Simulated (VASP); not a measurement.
# SnS in VASP: one cell, several levels of theory

Aim: gap, levels, forces and stress of rocksalt SnS, under +3.0 % biaxial strain in the (111) plane, free along [111] at fixed geometry. Runs: PBE, r2SCAN. This is a trial cell built on a prototype, not taken from a measured structure, and it needn't be the compound's ground state.

Program: VASP 6.6.1. PAW datasets, plane waves. All values are calculated for a non-magnetic cell, which may be hypothetical.

## 1. The system as given

The cell comes from an earlier relaxation with r2SCAN in another program, then strained, with the atoms relaxed again.

Space group R-3m (No. 166), trigonal; conventional cell a = 4.229 Å, c = 9.691 Å, 25.02 Å³ an atom. Near Sn stand 6 S at 2.93 Å; near S stand 6 Sn at 2.93 Å.

The structure in full:

```cif
data_structure
_symmetry_space_group_name_H-M 'R-3m:H'
_symmetry_Int_Tables_number 166
_cell_length_a 4.2294
_cell_length_b 4.2294
_cell_length_c 9.6914
_cell_angle_alpha 90.000
_cell_angle_beta 90.000
_cell_angle_gamma 120.000
_cell_volume 150.14
loop_
_atom_site_label
_atom_site_type_symbol
_atom_site_symmetry_multiplicity
_atom_site_Wyckoff_symbol
_atom_site_fract_x
_atom_site_fract_y
_atom_site_fract_z
_atom_site_occupancy
Sn1 Sn 3 a 0.00000 0.00000 0.00000 1
S1 S 3 b 0.33333 0.66667 0.16667 1
```

## 2. PBE at this geometry

INCAR reads:

```
ENCUT = 520.000000
SIGMA = 0.020000
EDIFF = 1.00e-07
GGA = PE
PREC = Accurate
IBRION = -1
ISIF = 2
ISMEAR = -1
NBANDS = 17
NELM = 120
NSW = 0
LASPH = .TRUE.
LCHARG = .FALSE.
LWAVE = .FALSE.
LREAL = .FALSE.
```

KPOINTS reads:

```
KPOINTS created by Atomic Simulation Environment
0
Gamma
8 8 8
0 0 0
```

KPOINTS_OPT reads:

```
special points
9
Reciprocal
0.0000000000 0.0000000000 0.0000000000 1
0.5000000000 0.0000000000 0.5000000000 1
0.6250000000 0.2500000000 0.6250000000 1
0.3750000000 0.3750000000 0.7500000000 1
0.5000000000 0.5000000000 0.5000000000 1
0.5000000000 0.2500000000 0.7500000000 1
0.5000000000 0.4750000000 0.5250000000 1
-0.0545250000 -0.0050460000 0.4806320000 1
0.4685870000 0.4952800000 -0.4713540000 1
```

POSCAR reads:

```
Sn S
 1.0000000000000000
    -0.1286689273000000    2.8620032496999999    2.8620032496999999
     2.8620032496999999   -0.1286689273000000    2.8620032496999999
     2.8620032496999999    2.8620032496999999   -0.1286689273000000
 Sn  S
   1   1
Cartesian
  0.0000000000000000  0.0000000000000000  0.0000000000000000
  2.7976687860500005  2.7976687860500005  2.7976687860500005
```

The run uses the recommended PBE PAW datasets (20 valence electrons a neutral cell).

Run with:

```
> mpirun -np 1 vasp_std
```

Standard output, without the iteration lines:

```text
POSCAR found type information on POSCAR SnS
 POSCAR found :  2 types and       2 ions
 LDA part: xc-table for (Slater+PW92), standard interpolation
 POSCAR, INCAR and KPOINTS ok, starting setup
 FFT: planning ... GRIDC
 FFT: planning ... GRID_SOFT
 FFT: planning ... GRID
 WAVECAR not read
 entering main loop
 Start KPOINTS_OPT (optional k-point list driver)
k-point batch [1-9\9]
```

OSZICAR:

```text
N       E                     dE             d eps       ncg     rms          rms(c)
DAV:   1     0.134780937174E+03    0.13478E+03   -0.98686E+03  2244   0.150E+03
DAV:   2     0.381829793096E+01   -0.13096E+03   -0.12637E+03  2434   0.354E+02
DAV:   3    -0.878004801618E+01   -0.12598E+02   -0.12511E+02  2695   0.954E+01
DAV:   4    -0.911404767846E+01   -0.33400E+00   -0.33369E+00  2786   0.164E+01
DAV:   5    -0.912391411130E+01   -0.98664E-02   -0.98658E-02  3183   0.274E+00    0.550E+00
DAV:   6    -0.876084316965E+01    0.36307E+00   -0.10348E+00  3209   0.558E+00    0.366E+00
DAV:   7    -0.876332659494E+01   -0.24834E-02   -0.10778E-01  2550   0.154E+00    0.196E+00
DAV:   8    -0.876540288179E+01   -0.20763E-02   -0.12678E-02  2610   0.957E-01    0.213E-01
DAV:   9    -0.876508652089E+01    0.31636E-03   -0.22299E-03  3213   0.330E-01    0.717E-02
DAV:  10    -0.876525067679E+01   -0.16416E-03   -0.31816E-04  2558   0.100E-01    0.248E-02
DAV:  11    -0.876525771206E+01   -0.70353E-05   -0.14872E-05  3049   0.332E-02    0.660E-03
DAV:  12    -0.876525801883E+01   -0.30677E-06   -0.14386E-06  2824   0.148E-02    0.342E-03
DAV:  13    -0.876525791413E+01    0.10470E-06   -0.94658E-08  2160   0.273E-03    0.502E-04
DAV:  14    -0.876525782213E+01    0.91996E-07   -0.31284E-08  1983   0.144E-03
   1 F= -.87652578E+01 E0= -.87652409E+01  d E =-.339293E-04
       N       E                     dE             ncg
DAV:   1     0.261816343255E+04   -0.55812E+04      306
DAV:   2     0.145291533341E+04   -0.11652E+04      322
DAV:   3     0.132858780847E+04   -0.12433E+03      394
DAV:   4     0.132529040812E+04   -0.32974E+01      376
DAV:   5     0.132518444680E+04   -0.10596E+00      458
DAV:   6     0.132518231904E+04   -0.21278E-02      402
DAV:   7     0.132518229565E+04   -0.23386E-04      474
DAV:   8     0.132518229538E+04   -0.26669E-06      360
DAV:   9     0.132518229538E+04   -0.59304E-08      339
```

The lines after F= are the extra pass for the points of KPOINTS_OPT, at fixed density; their E is not a total energy.

From OUTCAR:

```text
k-points           NKPTS =     65   k-points in BZ     NKDIM =     65   number of bands    NBANDS=     17

   NELECT =      20.0000    total number of electrons

   dimension x,y,z NGX =    30 NGY =   30 NGZ =   30
   dimension x,y,z NGXF=    60 NGYF=   60 NGZF=   60

  energy-cutoff  :      520.00
  volume of cell :       50.05
      direct lattice vectors                 reciprocal lattice vectors
    -0.128668927  2.862003250  2.862003250    -0.163341918  0.171031073  0.171031073
     2.862003250 -0.128668927  2.862003250     0.171031073 -0.163341918  0.171031073
     2.862003250  2.862003250 -0.128668927     0.171031073  0.171031073 -0.163341918

 k-points in reciprocal lattice and weights: KPOINTS created by Atomic Simulation Env
   0.00000000  0.00000000  0.00000000       0.002
   0.12500000 -0.00000000 -0.00000000       0.012
   0.25000000 -0.00000000 -0.00000000       0.012
   0.37500000 -0.00000000 -0.00000000       0.012
   0.50000000 -0.00000000 -0.00000000       0.006
   0.12500000  0.12500000 -0.00000000       0.012
   0.25000000  0.12500000  0.00000000       0.023
   0.37500000  0.12500000 -0.00000000       0.023
[... 57 more k-points ...]

 E-fermi :   6.4676

 k-point     1 :       0.0000    0.0000    0.0000
  band No.  band energies     occupation
      1     -15.3628      2.00000
      2     -15.3628      2.00000
      3     -15.3620      2.00000
      4     -15.3458      2.00000
      5     -15.3458      2.00000
      6      -7.5116      2.00000
      7       1.3526      2.00000
      8       3.6446      2.00000
      9       3.6446      2.00000
     10       4.1179      2.00000
     11      10.9572      0.00000
     12      11.0555      0.00000
     13      11.0555      0.00000
     14      12.0235      0.00000
     15      12.0235      0.00000
     16      12.9920      0.00000
     17      14.5269      0.00000

 k-point     2 :       0.1250   -0.0000   -0.0000
  band No.  band energies     occupation
      1     -15.3632      2.00000
      2     -15.3624      2.00000
      3     -15.3596      2.00000
      4     -15.3464      2.00000
      5     -15.3450      2.00000
      6      -7.3944      2.00000
      7       0.6751      2.00000
      8       3.6794      2.00000
      9       4.0440      2.00000
     10       4.2969      2.00000
     11       9.9298      0.00000
     12      10.2261      0.00000
     13      10.3135      0.00000
     14      12.3885      0.00000
     15      12.4411      0.00000
     16      13.2596      0.00000
     17      15.5151      0.00000

 k-point     3 :       0.2500   -0.0000   -0.0000
  band No.  band energies     occupation
      1     -15.3651      2.00000
      2     -15.3626      2.00000
      3     -15.3531      2.00000
      4     -15.3471      2.00000
      5     -15.3421      2.00000
      6      -7.0760      2.00000
      7      -0.4956      2.00000
      8       3.7801      2.00000
      9       4.0993      2.00000
     10       5.1660      2.00000
     11       8.5570      0.00000
     12       9.0055      0.00000
     13       9.2271      0.00000
     14      12.7990      0.00000
     15      13.2673      0.00000
     16      14.2050      0.00000
     17      17.5480      0.00000

 k-point     4 :       0.3750   -0.0000   -0.0000
  band No.  band energies     occupation
      1     -15.3678      2.00000
      2     -15.3633      2.00000
      3     -15.3502      2.00000
      4     -15.3440      2.00000
      5     -15.3383      2.00000
      6      -6.6840      2.00000
      7      -1.4940      2.00000
      8       3.9127      2.00000
      9       4.1424      2.00000
     10       5.9179      2.00000
     11       7.4974      0.00000
     12       8.1058      0.00000
     13       8.4213      0.00000
     14      13.6263      0.00000
     15      14.6023      0.00000
     16      15.6082      0.00000
     17      17.7291      0.00000

[... the tables of k-points 5 to 65 left out ...]

  Total       -0.0910019     -0.0910019     -0.0910019      0.2571308      0.2571308      0.2571308
  in kB       -2.9133812     -2.9133812     -2.9133812      8.2319122      8.2319122      8.2319122
  external PRESSURE =      -2.9133812 kB  Pullay stress =       0.0000000 kB

 POSITION                                       TOTAL-FORCE (eV/Angst)
 -----------------------------------------------------------------------------------
      0.00000      0.00000      0.00000        -0.000000      0.000000     -0.000000
      2.79767      2.79767      2.79767         0.000000     -0.000000      0.000000
 -----------------------------------------------------------------------------------
    total drift:                               -0.000000      0.000000      0.000000

  FREE ENERGIE OF THE ION-ELECTRON SYSTEM (eV)
  ---------------------------------------------------
  free  energy   TOTEN  =        -8.7652578221 eV

  energy  without entropy=       -8.7652238928  energy(sigma->0) =       -8.76524086
```

Wall time 44 s (1 MPI rank of Intel Xeon Platinum 8488C, shared host); peak memory 0.23 GiB.

The levels at the points of KPOINTS_OPT are read from vasprun.xml.

Levels at the named points, in eV from the top of band v (v: the last filled band by count, c: the next):

```
point    v−1      v      c   c+1
    Γ  -2.92  -2.45   4.39  4.49
    X  -4.32  -3.87   2.89  4.69
    U  -3.83  -2.85   2.66  3.28
    K  -3.83  -2.85   2.66  3.28
    L  -2.73  -0.57  -0.04  0.84
    W  -5.12  -1.35   1.43  3.99
```

With PBE the last filled band overlaps the next by 0.40 eV, so there is no gap. Pressure: -0.29 GPa; the forces vanish within 0.01 eV/Å.

## 3. r2SCAN at this geometry

Changes to INCAR since step 2:

```diff
@@ -3,3 +3,4 @@
 EDIFF = 1.00e-07
-GGA = PE
+ALGO = Normal
+METAGGA = R2SCAN
 PREC = Accurate
```

KPOINTS is that of step 2.

KPOINTS_OPT is that of step 2.

POSCAR is that of step 2.

Run with:

```
> mpirun -np 1 vasp_std
```

Printed to the terminal (iteration lines stand in OSZICAR):

```text
POSCAR found type information on POSCAR SnS
 POSCAR found :  2 types and       2 ions
 -----------------------------------------------------------------------------
|                                                                             |
|                                                                             |
|     You enforced a specific xc type in the INCAR file but a different       |
|     I HOPE YOU KNOW WHAT YOU ARE DOING!                                     |
|                                                                             |
 -----------------------------------------------------------------------------

 LDA part: xc-table for (None), standard interpolation
 POSCAR, INCAR and KPOINTS ok, starting setup
 FFT: planning ... GRIDC
 FFT: planning ... GRID_SOFT
 FFT: planning ... GRID
 WAVECAR not read
 entering main loop
 Start KPOINTS_OPT (optional k-point list driver)
k-point batch [1-9\9]
```

OSZICAR:

```text
N       E                     dE             d eps       ncg     rms          rms(c)
DAV:   1     0.109530252552E+03    0.10953E+03   -0.10071E+04  2244   0.153E+03
DAV:   2    -0.240607876359E+02   -0.13359E+03   -0.12912E+03  2426   0.361E+02
DAV:   3    -0.369861597625E+02   -0.12925E+02   -0.12836E+02  2688   0.980E+01
DAV:   4    -0.373341835523E+02   -0.34802E+00   -0.34770E+00  2786   0.169E+01
DAV:   5    -0.373449464453E+02   -0.10763E-01   -0.10762E-01  3176   0.288E+00    0.578E+00
DAV:   6    -0.334945395565E+02    0.38504E+01   -0.12801E+00  2572   0.144E+01    0.439E+00
DAV:   7    -0.335037272179E+02   -0.91877E-02   -0.19706E-01  2805   0.275E+00    0.212E+00
DAV:   8    -0.335122696199E+02   -0.85424E-02   -0.17299E-02  2814   0.138E+00    0.450E-01
DAV:   9    -0.335132482072E+02   -0.97859E-03   -0.31414E-03  2666   0.425E-01    0.157E-01
DAV:  10    -0.335133530620E+02   -0.10485E-03   -0.37171E-04  3048   0.198E-01    0.602E-02
DAV:  11    -0.335134414429E+02   -0.88381E-04   -0.17994E-04  2812   0.104E-01    0.557E-02
DAV:  12    -0.335134300378E+02    0.11405E-04   -0.57685E-05  2912   0.105E-01    0.160E-02
DAV:  13    -0.335134308444E+02   -0.80659E-06   -0.28756E-06  2868   0.167E-02    0.783E-03
DAV:  14    -0.335134302572E+02    0.58717E-06   -0.76239E-07  2864   0.122E-02    0.308E-03
DAV:  15    -0.335134301455E+02    0.11169E-06   -0.91842E-08  1680   0.360E-03    0.554E-04
DAV:  16    -0.335134301609E+02   -0.15380E-07   -0.10303E-08  1291   0.103E-03
   1 F= -.33513430E+02 E0= -.33513344E+02  d E =-.172407E-03
       N       E                     dE             ncg
DAV:   1     0.256047689064E+04   -0.56389E+04      306
DAV:   2     0.135475076513E+04   -0.12057E+04      322
DAV:   3     0.122639698174E+04   -0.12835E+03      394
DAV:   4     0.122284549598E+04   -0.35515E+01      359
DAV:   5     0.122271736468E+04   -0.12813E+00      458
DAV:   6     0.122271477722E+04   -0.25875E-02      409
DAV:   7     0.122271474286E+04   -0.34357E-04      474
DAV:   8     0.122271474244E+04   -0.42064E-06      390
DAV:   9     0.122271474243E+04   -0.51023E-08      347
```

OUTCAR, selected sections:

```text
k-points           NKPTS =     65   k-points in BZ     NKDIM =     65   number of bands    NBANDS=     17

   NELECT =      20.0000    total number of electrons

   dimension x,y,z NGX =    30 NGY =   30 NGZ =   30
   dimension x,y,z NGXF=    60 NGYF=   60 NGZF=   60

  energy-cutoff  :      520.00
  volume of cell :       50.05
      direct lattice vectors                 reciprocal lattice vectors
    -0.128668927  2.862003250  2.862003250    -0.163341918  0.171031073  0.171031073
     2.862003250 -0.128668927  2.862003250     0.171031073 -0.163341918  0.171031073
     2.862003250  2.862003250 -0.128668927     0.171031073  0.171031073 -0.163341918

 k-points in reciprocal lattice and weights: KPOINTS created by Atomic Simulation Env
   0.00000000  0.00000000  0.00000000       0.002
   0.12500000 -0.00000000 -0.00000000       0.012
   0.25000000 -0.00000000 -0.00000000       0.012
   0.37500000 -0.00000000 -0.00000000       0.012
   0.50000000 -0.00000000 -0.00000000       0.006
   0.12500000  0.12500000 -0.00000000       0.012
   0.25000000  0.12500000  0.00000000       0.023
   0.37500000  0.12500000 -0.00000000       0.023
[... 57 more k-points ...]

 E-fermi :   6.5499

 k-point     1 :       0.0000    0.0000    0.0000
  band No.  band energies     occupation
      1     -16.1540      2.00000
      2     -16.1540      2.00000
      3     -16.1512      2.00000
      4     -16.1396      2.00000
      5     -16.1396      2.00000
      6      -8.2790      2.00000
      7       1.2990      2.00000
      8       3.3385      2.00000
      9       3.3385      2.00000
     10       3.8298      2.00000
     11      11.1400      0.00000
     12      11.2822      0.00000
     13      11.2822      0.00000
     14      12.3166      0.00000
     15      12.3166      0.00000
     16      13.3014      0.00000
     17      14.8199      0.00000

 k-point     2 :       0.1250   -0.0000   -0.0000
  band No.  band energies     occupation
      1     -16.1548      2.00000
      2     -16.1531      2.00000
      3     -16.1492      2.00000
      4     -16.1402      2.00000
      5     -16.1385      2.00000
      6      -8.1585      2.00000
      7       0.4987      2.00000
      8       3.3770      2.00000
      9       3.7662      2.00000
     10       4.1109      2.00000
     11      10.1133      0.00000
     12      10.4012      0.00000
     13      10.4870      0.00000
     14      12.6894      0.00000
     15      12.7449      0.00000
     16      13.5769      0.00000
     17      15.8654      0.00000

 k-point     3 :       0.2500   -0.0000   -0.0000
  band No.  band energies     occupation
      1     -16.1577      2.00000
      2     -16.1534      2.00000
      3     -16.1429      2.00000
      4     -16.1408      2.00000
      5     -16.1349      2.00000
      6      -7.8319      2.00000
      7      -0.7867      2.00000
      8       3.4868      2.00000
      9       3.8175      2.00000
     10       5.1200      2.00000
     11       8.7057      0.00000
     12       9.1137      0.00000
     13       9.3413      0.00000
     14      13.1255      0.00000
     15      13.5968      0.00000
     16      14.5587      0.00000
     17      18.0055      0.00000

 k-point     4 :       0.3750   -0.0000   -0.0000
  band No.  band energies     occupation
      1     -16.1613      2.00000
      2     -16.1547      2.00000
      3     -16.1424      2.00000
      4     -16.1348      2.00000
      5     -16.1307      2.00000
      6      -7.4321      2.00000
      7      -1.8504      2.00000
      8       3.6284      2.00000
      9       3.8664      2.00000
     10       5.9679      2.00000
     11       7.6051      0.00000
     12       8.1694      0.00000
     13       8.4902      0.00000
     14      13.9971      0.00000
     15      14.9752      0.00000
     16      16.0137      0.00000
     17      18.2364      0.00000

[... the tables of k-points 5 to 65 left out ...]

  Total       -0.4195706     -0.4195706     -0.4195706      0.2636449      0.2636449      0.2636449
  in kB      -13.4323414    -13.4323414    -13.4323414      8.4404573      8.4404573      8.4404573
  external PRESSURE =     -13.4323414 kB  Pullay stress =       0.0000000 kB

 POSITION                                       TOTAL-FORCE (eV/Angst)
 -----------------------------------------------------------------------------------
      0.00000      0.00000      0.00000        -0.000000      0.000000     -0.000000
      2.79767      2.79767      2.79767         0.000000     -0.000000      0.000000
 -----------------------------------------------------------------------------------
    total drift:                               -0.000000      0.000000      0.000000

  FREE ENERGIE OF THE ION-ELECTRON SYSTEM (eV)
  ---------------------------------------------------
  free  energy   TOTEN  =       -33.5134301609 eV

  energy  without entropy=      -33.5132577543  energy(sigma->0) =      -33.51334396
```

Run time: 2.8 min. Hardware: 1 MPI rank of Intel Xeon Platinum 8488C, shared host; peak memory 0.22 GiB.

The levels at the points of KPOINTS_OPT are read from vasprun.xml.

Band energies at the special points (eV, zero at the top of v, the last band that the electrons fill by count):

```
point    v−1      v      c   c+1
    Γ  -3.24  -2.75   4.56  4.71
    X  -4.65  -4.20   3.09  4.96
    U  -4.15  -3.02   2.83  3.42
    K  -4.15  -3.02   2.83  3.42
    L  -3.03  -0.48  -0.04  0.87
    W  -5.46  -1.51   1.52  4.22
```

At the r2SCAN level the bands overlap by 0.34 eV: a metal or semimetal. The pressure is -1.34 GPa; the forces vanish within 0.01 eV/Å.

## 4. Results

```
 level  gap (eV)  pressure (GPa)
   PBE     -0.40           -0.29
r2SCAN     -0.34           -1.34
```

A negative gap is an overlap of bands.

No gap over 0.02 eV opens at any of these levels. Spin-orbit coupling is left out, though the cell holds Sn (Z = 50); in an element this heavy it can shift bands and gaps by tenths of an eV. The pressure is highest with PBE (-0.3 GPa) and lowest with r2SCAN (-1.3 GPa), which orders the cells that they would relax to.
